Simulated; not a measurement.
## The valence band of CdF2 as photoemission sees it

Aim: the valence spectrum of CdF2 from He I to hard X-rays, and which orbitals make each feature. Spin–orbit coupling is left out of the bands throughout.

Calculated with an electronic-structure code; DFT, LDA, plane-wave PAW, default files, scalar-relativistic, in the first sound run; inputs show where later runs differ.

Report form: the programs' logs are mostly left out.

**1. Starting point**

The structure is cubic, space group Fm-3m (No. 225). Conventional cell: a = 5.388 Å, b = 5.388 Å, c = 5.388 Å, α = 90.00°, β = 90.00°, γ = 90.00°. Nearest to Cd lie 8 F at 2.33 Å. Nearest to F lie 4 Cd at 2.33 Å. Farther neighbours and most contacts between anions are not listed.

Structure file:

```cif
data_structure
_symmetry_space_group_name_H-M 'P 1'
_symmetry_Int_Tables_number 1
_cell_length_a 3.8099
_cell_length_b 3.8099
_cell_length_c 3.8099
_cell_angle_alpha 60.000
_cell_angle_beta 60.000
_cell_angle_gamma 60.000
_cell_volume 39.10
loop_
_atom_site_label
_atom_site_type_symbol
_atom_site_fract_x
_atom_site_fract_y
_atom_site_fract_z
_atom_site_occupancy
Cd1 Cd 0.00000 0.00000 0.00000 1
F2 F 0.75000 0.75000 0.75000 1
F3 F 0.25000 0.25000 0.25000 1
```

**2. Self-consistent run, DOS and bands**

The base run gives the projected DOS, from which the spectra are built. The DOS is taken on a denser mesh than the density.

input.yaml

```yaml
crystal:
  lattice:
    - [0.0, 2.694, 2.694]
    - [2.694, 0.0, 2.694]
    - [2.694, 2.694, 0.0]
  atoms:
    - { symbol: Cd, position: [0.0, 0.0, 0.0] }
    - { symbol: F, position: [0.75, 0.75, 0.75] }
    - { symbol: F, position: [0.25, 0.25, 0.25] }
kpoints:
  mp_grid: { grid: [8, 8, 8] }
  band_path:
    path:
      - [[0.0, 0.0, 0.0], [0.5, 0.0, 0.5], [0.625, 0.25, 0.625]]
      - [[0.375, 0.375, 0.75], [0.0, 0.0, 0.0], [0.5, 0.5, 0.5], [0.5, 0.25, 0.75], [0.5, 0.0, 0.5]]
    npoints: 15
scf:
  occupations: { method: fermi_dirac, width: 0.02 }
  n_extra_bands: 10
hamiltonian:
  xc: lda
  pseudopotentials: { kind: paw }
output:
  forces: true
  stress: true
  dos:
    projected: true
    de: 0.05
    e_range: [-28, 12]
    nscf_kmesh: { grid: [14, 14, 14] }
  fatbands: true
  write_density: true
  write_potential: true
  elf: true
  volumetric_format: npy
```

Run with:

```sh
$ dft run input.yaml --threads 2 --pin off --max-ram 4096MiB --backend cpu --events-out ev --progress --plain --runs-dir out
```

Run time: 4 s. Hardware: 2 threads of AMD EPYC 7R43, shared host; peak memory 0.37 GiB; 7.6 s of CPU time.

Numbers from this step:

```
free energy                                    : -9706.3152 eV
Fermi energy                                   : 7.427 eV
symmetry operations                            : 48
pressure                                       : -5.701 GPa
gap on the k-mesh                              : 2.811 eV
zero of energy                                 : valence-band maximum
share of occupied states in no projected shell : 0.0055 of the occupied states in the window
gap on the path                                : 2.811 eV
least direct gap on the path                   : 3.287 eV
valence top on path                            : 0 eV
```

Electronic bands along the path, in eV, zero at the valence-band maximum; v1 is the highest filled band, c1 the lowest empty one:

```tsv
point	v4	v3	v2	v1	c1
Γ	-1.01	-0.48	-0.48	-0.48	2.81
0.47 of the way	-1.78	-0.49	-0.34	-0.34	4.84
X	-3.04	-0.53	-0.09	-0.09	7.74
0.47 of the way	-2.76	-0.58	-0.23	-0.12	7.75
U	-2.35	-0.99	-0.36	-0.20	7.70
jump to K	-2.35	-0.99	-0.36	-0.20	7.70
0.47 of the way	-1.52	-1.24	-0.42	-0.41	5.60
Γ	-1.01	-0.48	-0.48	-0.48	2.81
0.53 of the way	-1.45	-1.24	-0.43	-0.43	4.92
L	-1.90	-1.90	-0.38	-0.38	6.94
0.47 of the way	-1.95	-1.54	-0.47	-0.26	7.26
W	-1.56	-1.56	-0.63	0.00	7.81
0.47 of the way	-2.50	-0.61	-0.59	-0.04	7.78
X	-3.04	-0.53	-0.09	-0.09	7.74
```

Of the projections kept (Cd s, Cd d, F s, F p, not projected), the largest for each band there; the rest of the weight can lie on other orbitals:

```tsv
point	v4	v3	v2	v1	c1
Γ	F p 0.99	F p 0.72	F p 0.72	F p 0.72	Cd s 0.80
X	F p 0.97	F p 1.00	F p 0.89	F p 0.89	Cd s 0.75
U	F p 0.72	F p 0.96	F p 0.94	F p 0.86	Cd s 0.77
K	F p 0.72	F p 0.96	F p 0.94	F p 0.86	Cd s 0.77
Γ	F p 0.99	F p 0.72	F p 0.72	F p 0.72	Cd s 0.80
L	F p 0.98	F p 0.98	F p 0.78	F p 0.78	Cd s 0.74
```

The DOS has structure finer than the step of the table below, so its rows give means over 1 eV, whole bins alone (the curve runs from -21.9 to 13.4 eV). Peaks (eV: height): total -19.7: 7.73, -5.1: 11.2, -4.3: 16.4, -0.4: 16.8; F 2p -5.1: 2.88, -1.9: 4.55, -0.4: 14.0; Cd 4d -5.1: 8.18, -4.3: 15.5, -0.4: 2.70; Cd 5s -20.1: 0.232, -3.4: 0.587, 7.7: 1.06; Cd 5p* 9.8: 2.35, 13.1: 2.26.

* holds the states left over by the projection beside any projected weight of its own. Table of DOS by E, zero at the valence-band maximum; means over each step; values in states/eV/cell:

```tsv
E (eV)	total	F 2p	Cd 4d	Cd 5s	Cd 5p*	F 2s
-21	0.00582	0	0	0.00105	0	0.00477
-20	3.71	0.00656	0.0354	0.114	9.5e-4	3.55
-19	0.280	3.6e-4	0.00243	1.3e-5	7.3e-6	0.277
-18	0	0	0	0	0	0
-17	0	0	0	0	0	0
-16	0	0	0	0	0	0
-15	0	0	0	0	0	0
-14	0	0	0	0	0	0
-13	0	0	0	0	0	0
-12	0	0	0	0	0	0
-11	0	0	0	0	0	0
-10	0	0	0	0	0	0
-9	0	0	0	0	0	0
-8	0	0	0	0	0	0
-7	0	0	0	0	0	0
-6	0.147	0.0401	0.107	1.9e-4	1.1e-4	2.9e-5
-5	5.73	1.20	4.47	0.0409	0.00885	0.0108
-4	4.29	0.316	3.91	0.0371	0.00353	0.0214
-3	2.15	1.54	0.323	0.241	0.0228	0.0187
-2	3.67	3.16	0.381	0.0344	0.0733	0.0150
-1	2.57	2.25	0.271	0.0164	0.0260	0.00899
0	3.45	2.94	0.497	8.7e-4	0.0145	9.2e-4
1	0	0	0	0	0	0
2	0	0	0	0	0	0
3	0.0246	0.00168	0	0.0186	2.5e-4	0.00407
4	0.109	0.0151	1.0e-4	0.0789	0.00116	0.0141
5	0.218	0.0392	3.2e-4	0.156	0.00298	0.0199
6	0.397	0.0781	5.5e-4	0.288	0.00806	0.0223
7	0.902	0.183	7.3e-4	0.678	0.0183	0.0215
8	0.349	0.0700	1.8e-4	0.268	0.00831	0.00181
9	0.298	0.00743	9.7e-5	0.00146	0.289	2.2e-4
10	1.49	0.0283	6.8e-4	0.00606	1.46	8.0e-4
11	0.396	0.00554	1.2e-4	0.00186	0.389	1.7e-4
12	0.709	0.0110	1.2e-4	0.00273	0.695	4.3e-4
```

Sums over each group's atoms; a table of it gives point samples, which can step over narrow peaks. The DOS of the group by E, zero at the valence-band maximum; values in states/eV:

```tsv
E (eV)	F2: F 2p	Cd1: Cd 4d	Cd1: Cd 5s	F2: F 2s
-21	0	0	0	0
-20	0.00783	0.0314	0.183	4.43
-19	0	0	0	0
-18	0	0	0	0
-17	0	0	0	0
-16	0	0	0	0
-15	0	0	0	0
-14	0	0	0	0
-13	0	0	0	0
-12	0	0	0	0
-11	0	0	0	0
-10	0	0	0	0
-9	0	0	0	0
-8	0	0	0	0
-7	0	0	0	0
-6	0	0	0	0
-5	1.32	4.38	0.0319	0.00863
-4	0.0242	0.482	0.00225	0.00684
-3	1.19	0.169	0.218	0.0211
-2	3.81	0.403	0.0305	0.0172
-1	1.36	0.167	0.0162	0.00855
0	1.53	0.202	6.7e-5	9.8e-5
1	0	0	0	0
2	0	0	0	0
3	8.8e-4	0	0.0158	0.00360
4	0.0148	1.0e-4	0.0783	0.0143
5	0.0388	3.2e-4	0.154	0.0201
6	0.0762	5.5e-4	0.281	0.0223
7	0.201	8.3e-4	0.734	0.0252
8	0	0	0	0
9	0.00621	5.1e-5	9.3e-4	1.7e-4
10	0.0344	9.0e-4	0.00677	8.4e-4
11	0.00381	9.9e-5	9.3e-4	1.2e-4
12	0.0108	1.0e-4	0.00244	4.5e-4
13	0.0299	8.6e-4	9.3e-4	5.5e-4
```

This run's widths, added to any smearing of the DOS itself: Gaussian 0.35 eV, Lorentzian 0.05 eV plus 0.08 an eV of depth. Table of intensity by binding energy, zero at the valence-band maximum; values in % of the maximum within 13 eV:

```tsv
binding energy (eV)	21.2 eV	150 eV	1486.7 eV	8047.8 eV	9251.7 eV
-1	0.951	0.939	0.503	0.521	0.531
0	29.9	30.0	6.91	6.02	6.00
1	26.7	27.1	5.95	5.62	5.73
2	50.0	50.6	10.7	10.2	10.4
3	22.7	22.5	9.76	13.1	14.2
4	25.1	16.4	48.2	48.7	48.8
5	40.3	28.6	65.2	65.1	65.1
6	6.06	4.51	9.23	9.26	9.28
7	1.44	1.16	2.21	2.28	2.30
8	0.681	0.625	1.06	1.14	1.16
9	0.405	0.446	0.655	0.747	0.767
10	0.272	0.377	0.474	0.584	0.607
11	0.196	0.361	0.387	0.522	0.550
12	-	0.382	0.353	0.522	0.557
13	-	0.441	0.356	0.578	0.623
14	-	0.552	0.400	0.702	0.763
15	-	0.754	0.502	0.938	1.03
16	-	1.14	0.715	1.40	1.54
17	-	1.99	1.20	2.41	2.66
18	-	4.32	2.54	5.21	5.75
19	-	12.8	7.44	15.3	16.9
20	-	21.9	12.7	26.6	29.4
21	-	8.65	5.04	10.6	11.7
```

Maxima picked by a test of local sharpness, so broad peaks and shoulders can be missing; peaks within 0.45 eV of a curve's cut are left out. Valence peaks, by row:

```tsv
photon energy (eV)	binding energy (eV)	height (% of the maximum within 13 eV)	main shell	its share (%)
21.2	4.413	49.72	Cd 4d	80.97
21.2	3.263	23.24	F 2p	80.64
21.2	2.013	50.3	F 2p	93.55
21.2	0.4128	100	F 2p	92.38
150	19.81	22.68	F 2s	99.29
150	5.113	28.92	F 2p	53.89
150	4.463	31.44	Cd 4d	65.53
150	2.013	50.89	F 2p	96.02
150	0.4128	100	F 2p	95.92
1487	19.81	13.19	F 2s	97.16
1487	4.413	100	Cd 4d	99.06
1487	2.213	11.37	Cd 4d	75.31
1487	0.4128	24.04	Cd 4d	77.61
8048	19.81	27.39	F 2s	95.99
8048	4.413	100	Cd 4d	98.27
8048	2.363	11.42	Cd 4d	74.88
8048	0.4128	21.04	Cd 4d	88
9252	19.81	30.26	F 2s	95.7
9252	4.413	100	Cd 4d	98
9252	0.4128	20.98	Cd 4d	87.99
```

Shapes are the site's partial DOS without matrix elements, which overweights lines from ligand s bands. The intensity, F K by emission energy less the core level's binding energy, zero at the valence-band maximum; read off at these points:

emission energy less the core level's binding energy (eV), intensity, F K (% of the unpolarised maximum) and a bar:
```
   -21.50        0.0 
   -21.00        0.1 
   -20.50        0.1 
   -20.00        0.1 
   -19.50        0.1 
   -19.00        0.1 
   -18.50        0.1 
   -18.00        0.1 
   -17.50        0.1 
   -17.00        0.1 
   -16.50        0.1 
   -16.00        0.1 
   -15.50        0.1 
   -15.00        0.1 
   -14.50        0.1 
   -14.00        0.1 
   -13.50        0.1 
   -13.00        0.1 
   -12.50        0.1 
   -12.00        0.1 
   -11.50        0.2 
   -11.00        0.2 
   -10.50        0.2 
   -10.00        0.3 
    -9.50        0.3 
    -9.00        0.4 
    -8.50        0.4 
    -8.00        0.6 
    -7.50        0.8 
    -7.00        1.1 
    -6.50        1.8 #
    -6.00        3.9 #
    -5.50       12.0 ####
    -5.14       17.8 #####
    -5.00       17.2 #####
    -4.50       13.3 ####
    -4.00        9.3 ###
    -3.50       18.6 ######
    -3.00       25.9 ########
    -2.50       39.9 ############
    -2.00       56.4 #################
    -1.94       56.4 #################
    -1.50       46.9 ##############
    -1.00       36.7 ###########
    -0.50       92.3 ############################
    -0.44       98.7 ##############################
     0.00       38.0 ############
     0.50        5.5 ##
     1.00        2.4 #
```

Window up to 13.4 eV. Shell moments, by row:

```tsv
element	shell	occupied states an atom	centre of occupied part (eV)	rms width of occupied part (eV)	centre up to the window's top (eV)	rms width up to the window's top (eV)
Cd	5s	0.4855	-7.219	7.218	3.215	6.994
Cd	5p*	0.15	-2.173	1.81	11.02	2.821
Cd	4d	9.994	-4.263	1.583	-4.258	1.602
F	2s	1.954	-19.51	2.316	-18.97	4.322
F	2p	5.728	-1.899	1.574	-1.537	2.402
```

Table of broadened DOS, unweighted empty DOS by E, zero at the valence-band maximum; read off at these points:

```tsv
E (eV)	broadened DOS, unweighted empty DOS (states/eV/cell)
2.250	2.6e-5
2.500	7.5e-4
2.750	0.00623
3.000	0.0226
3.250	0.0446
3.500	0.0659
3.750	0.0868
4.000	0.109
4.250	0.133
4.500	0.158
4.750	0.186
5.000	0.217
5.250	0.251
5.500	0.291
5.750	0.337
6.000	0.393
6.250	0.466
6.500	0.575
6.750	0.749
7.000	0.937
7.250	1.05
7.362	1.07
7.500	1.03
7.750	0.677
8.000	0.197
8.250	0.0191
8.500	0.0105
8.750	0.0733
9.000	0.259
9.250	0.608
9.500	1.25
9.750	1.84
9.862	1.87
10.000	1.65
10.250	1.03
10.500	0.563
10.750	0.333
11.000	0.344
11.250	0.491
11.500	0.589
11.750	0.625
12.000	0.683
12.250	0.834
12.500	1.19
12.750	1.70
```

Electrostatic potential energy in the ac plane of a cell with a along [110], b along [-110] and c along [001] of the cube at fractional y = 0.000, with atoms of Cd and F within 0.2 Å of it. With pseudopotentials it is smooth inside the atoms' cores, unlike the true potential.

Ten even steps from '_' (-34 eV) to '@' (14 eV), each cell a mean:
```
::--++%%@@@@@@%%++--::--==##@@@@@@@@##==--
==++##@@%%**%%@@##++====**%%%%####%%%%**==
##%%@@%%::__::%%@@%%####%%@@++____++@@%%##
@@@@@@##..__..##@@@@@@@@@@@@--____==@@@@@@
@@@@@@@@==::==@@@@@@@@@@@@@@##::--##@@@@@@
@@@@@@@@@@@@@@@@@@@@@@@@@@@@@@@@@@@@@@@@@@
@@@@@@@@@@@@@@@@@@@@@@@@@@@@@@@@@@@@@@@@@@
@@@@@@@@@@@@@@@@@@@@@@@@@@@@@@@@@@@@@@@@@@
@@@@@@@@%%**%%@@@@@@@@@@@@@@@@####@@@@@@@@
@@@@@@%%::__::%%@@@@@@@@@@@@++____++@@@@@@
%%@@@@##..__..##@@@@%%%%@@@@--____==@@@@%%
++**%%%%==::==%%%%**++**##@@##::--##%%##**
--==**%%@@@@@@%%**==----++##@@@@@@@@##++--
..--++%%@@@@@@%%++--..::==##@@@@@@@@**==::
```
Columns run along a (7.6 Å; values clipped at the 3rd and 97th percentile), rows up along c (5.4 Å), edges of the conventional cell, whose origin can differ from the input's. Atoms in or near the plane, at fractional coordinates: Cd at (0.00, 0.00), Cd at (0.50, 0.00), F at (0.25, 0.75), F at (0.75, 0.75), F at (0.25, 0.25), F at (0.75, 0.25).

Valence density in the ac plane of a cell with a along [110], b along [-110] and c along [001] of the cube at fractional y = 0.000, with atoms of Cd and F within 0.2 Å of it. It is the smooth field of the valence electrons, not physical close to the nuclei.

Ten steps, logarithmic in the rise over the least value, from '0' (0 e/Å³) to '9' (22 e/Å³), each cell a mean:
```
974111114798621111268
652234322566322442236
211367631122125774212
001378731000025885200
000256520000014663100
000122210000001221000
000000000000000000000
000011100000000110000
000134310000012442100
001367631000025774100
111378731111125885211
431256521343224664223
863122213687521221257
984100014899621001369
```
Columns run along a (7.6 Å), rows up along c (5.4 Å), edges of the conventional cell, whose origin can differ from the input's. Atoms in or near the plane, at fractional coordinates: Cd at (0.00, 0.00), Cd at (0.50, 0.00), F at (0.25, 0.75), F at (0.75, 0.75), F at (0.25, 0.25), F at (0.75, 0.25).

ELF in the ac plane of a cell with a along [110], b along [-110] and c along [001] of the cube at fractional y = 0.000, with atoms of Cd and F within 0.2 Å of it. It is the smooth field of the valence electrons, not physical close to the nuclei.

Ten even steps from '_' (0.00) to '@' (0.83), each cell a mean:
```
%%**--..::--::..--**%%##++::..::::..::++%%
++==..--##%%##--::==++++::..++%%%%++::--++
::....##@@%%@@**::..::::..==@@%%%%%%==..::
____--%%%%**%%%%--______..**@@####@@++..__
____::##@@@@@@##::______..++%%@@@@%%==..__
____..--++**++--..________::==****==::____
________....__________________....________
______..::--::..____________..::::::______
____..++%%%%##++..________--##%%%%**--____
____--%%@@%%@@##--______..++@@%%%%@@++..__
..__::%%%%**%%%%::__......++@@####@@++....
--::..++@@@@@@++..::----..--##@@@@##::..--
**++::::++**==..::++****==..--****--..==**
@@##==..__..__..==##@@%%++::__....__::++%%
```
Columns run along a (7.6 Å), rows up along c (5.4 Å), edges of the conventional cell, whose origin can differ from the input's. Atoms in or near the plane, at fractional coordinates: Cd at (0.00, 0.00), Cd at (0.50, 0.00), F at (0.25, 0.75), F at (0.75, 0.75), F at (0.25, 0.25), F at (0.75, 0.25).

Recipe: projected DOS times atomic cross section and asymmetry factor (unpolarised light, 54.7° from the beam), occupied states only, Fermi edge at 20 K, a Lorentzian width of 0.05 eV growing by 0.08 eV per eV of binding energy, and a resolution of 0.35 eV. Curves are cut 10 eV under the photon energy, above any shell that the free atom's threshold puts out of reach, or at the lower edge of the window: 11.2 eV at 21.2 eV, 22 eV at 150 eV, 22 eV at 1486.7 eV, 22 eV at 8047.8 eV and 22 eV at 9251.7 eV. A star in tables and legends marks shells that hold the states left over by the projection (0.5 % of the filled ones), a stand-in for orbitals that the files don't project on. Matrix elements of the solid and inelastic losses aren't modelled, nor non-dipole terms, which matter above 3 keV.

How the area divides among the shells (%):

```tsv
shell	21.2 eV	150 eV	1486.7 eV	8047.8 eV	9251.7 eV
Cd 5s	0.0	0.2	0.5	4.1	4.9
Cd 4d	29.2	13.2	78.7	66.0	63.5
F 2s	0.0	22.7	16.3	28.2	29.9
F 2p	70.7	63.8	4.4	1.5	1.4
```

At this lattice the functional leaves a pressure of -5.7 GPa, which narrows the bands against the functional's own equilibrium.

**3. A hybrid functional**

This step: DFT, HSE06, plane-wave PAW, default files, scalar-relativistic.

Exact exchange corrects much of the semilocal gap error, at a far higher cost.

input.yaml, the sections that differ from step 2:

```yaml
kpoints:
  mp_grid: { grid: [8, 8, 8] }
hamiltonian:
  xc: hse06
  pseudopotentials: { kind: paw }
output:
  forces: true
  dos:
    projected: true
    de: 0.05
    e_range: [-28, 12]
    method: { smearing: { sigma: 0.15, scheme: gaussian } }
# crystal, scf: as in step 2
```

Elapsed: 25 s, on 2 threads; peak memory 2.4 GiB; 48 s of CPU time.

This step gave:

| Property | Result |
| --- | --- |
| free energy | -9875.5843 eV |
| Fermi energy | 7.517 eV |
| gap on the k-mesh | 5.208 eV |
| share of occupied states in no projected shell | 0.0046 of the occupied states in the window |

The DOS has structure finer than the step of the table below, so its rows give means over 1 eV, whole bins alone (the curve runs from -24.3 to 14.6 eV). Peaks (eV: height): total -21.8: 6.60, -5.6: 8.12, -4.8: 13.0, -0.5: 9.68; F 2p -5.6: 1.76, -2.1: 3.81, -0.5: 8.41; Cd 4d -5.6: 6.31, -4.8: 12.4; Cd 5s 7.9: 0.493, 9.2: 0.854, 9.6: 0.647, 10.3: 0.849; Cd 5p* 12.3: 2.11, 12.6: 1.68, 14.3: 1.36.

* holds the states left over by the projection beside any projected weight of its own. DOS against E, zero at the valence-band maximum; means over each step; values in states/eV/cell:

```tsv
E (eV)	total	F 2p	Cd 4d	Cd 5s	Cd 5p*	F 2s
-23	0.0197	0	0	0.00297	3.8e-6	0.0167
-22	3.70	0.00561	0.0318	0.101	9.5e-4	3.56
-21	0.278	3.3e-4	0.00244	4.0e-5	1.1e-5	0.275
-20	0	0	0	0	0	0
-19	0	0	0	0	0	0
-18	0	0	0	0	0	0
-17	0	0	0	0	0	0
-16	0	0	0	0	0	0
-15	0	0	0	0	0	0
-14	0	0	0	0	0	0
-13	0	0	0	0	0	0
-12	0	0	0	0	0	0
-11	0	0	0	0	0	0
-10	0	0	0	0	0	0
-9	0	0	0	0	0	0
-8	0	0	0	0	0	0
-7	0	0	0	0	0	0
-6	2.75	0.608	2.13	0.00882	0.00202	0.00188
-5	7.15	0.605	6.50	0.0186	0.00520	0.0262
-4	0.397	0.215	0.138	0.0411	8.1e-4	0.00168
-3	2.26	1.81	0.239	0.180	0.0239	0.0130
-2	3.56	3.17	0.292	0.0265	0.0565	0.0118
-1	3.03	2.67	0.318	0.0131	0.0238	0.00665
0	2.85	2.49	0.343	6.0e-4	0.0133	6.4e-4
1	0	0	0	0	0	0
2	0	0	0	0	0	0
3	0	0	0	0	0	0
4	0	0	0	0	0	0
5	0.00432	2.3e-5	0	0.00351	3.8e-5	7.5e-4
6	0.0730	0.00481	1.7e-5	0.0571	6.9e-4	0.0104
7	0.168	0.0188	9.6e-5	0.129	0.00216	0.0181
8	0.313	0.0443	2.7e-4	0.240	0.00687	0.0215
9	0.514	0.0787	3.4e-4	0.399	0.0162	0.0196
10	0.865	0.138	2.7e-4	0.692	0.0229	0.0119
11	0.105	0.0109	1.8e-5	0.0510	0.0425	1.1e-4
12	1.10	0.0171	3.2e-4	0.0117	1.07	4.9e-4
13	0.794	0.00979	3.4e-4	0.00403	0.780	3.2e-4
14	0.588	0.00634	2.2e-4	0.00484	0.577	2.2e-4
```

Side by side:

```tsv
quantity	this run	base run	difference
gap on the k-mesh (eV)	5.2075	2.8109	2.40
```

One result that differs is the gap on the k-mesh, 5.21 eV against 2.81 eV.

(Part 1 of 2 ends here.)

[Logs are printed without paths, hosts, clocks, repeated set-up lines and the standing remarks that a program may print on its own settings, such as how far it seeks lower states.]

[Hosts, paths, dates, database ids (printed as entryN), source tags and the programs' standing remarks are cut or masked in the printed files.]

[Maps of the electrostatic potential energy from the program leave out the sawtooth potential of an applied field or a dipole correction, so their vacuum need not be flat; work functions include it.]

[Peak lists hold at most the 14 tallest peaks of each spectrum; further lines can be left out.]
